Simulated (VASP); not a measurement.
# KSi under changes of volume

One of the cells (30.140 Å³/atom); the others are scaled copies at fixed shape and fractional positions:

```
K Si
1.0
     3.92094    0.00000    0.00000
     0.00000    3.92094    0.00000
     0.00000    0.00000    3.92094
K Si
1 1
Direct
  0.00000 0.00000 0.00000
  0.50000 0.50000 0.50000
```

The cell was built by a generator and needn't be a form met in nature.

```yaml
Program: VASP 6.6.1
Functional: PBE
Potentials_or_basis: VASP PAW PBE potentials, release 64 (K_sv, Si)
Cutoff: 520 eV
k_mesh: 7 × 7 × 7
Occupations: fermi-dirac, width 0.05 eV
Spin: no spin polarisation
```

```tsv
volume (Å³/atom)	energy over the lowest point (meV/atom)	pressure (GPa)
27.776	?	?
28.367	1.91	0.8
28.958	0.00	0.3
30.140	0.77	-0.5
30.731	3.12	-0.8
31.322	6.62	-1.1
```

**Question.** What does the run at 27.776 Å³/atom give?

**Answer.** Energy over the lowest point 5.61 meV/atom; pressure 1.3 GPa.

Worked out: A Birch-Murnaghan fit of order 3 (a polynomial in V^(-2/3)) to the other rows has its minimum at 29.38 Å³/atom with B0 = V·E''(V) = 19.7 GPa and B' = 4.5. It gives 5.58 meV/atom at 27.776 Å³/atom, against the run's 5.61, and -dE/dV = 1.3 GPa, against 1.3.

Energies are extrapolated to zero smearing.

Timing: 6 timed runs behind this (PBE equation of state; inputs of 2 atoms) took 7.8 to 10 s of wall time each (median 9.4 s), on one MPI rank of Intel Xeon Platinum 8488C (Sapphire Rapids). Launch command: `mpirun -np 1 vasp_std > vasp.out`. The hosts were shared, so the times are rough.
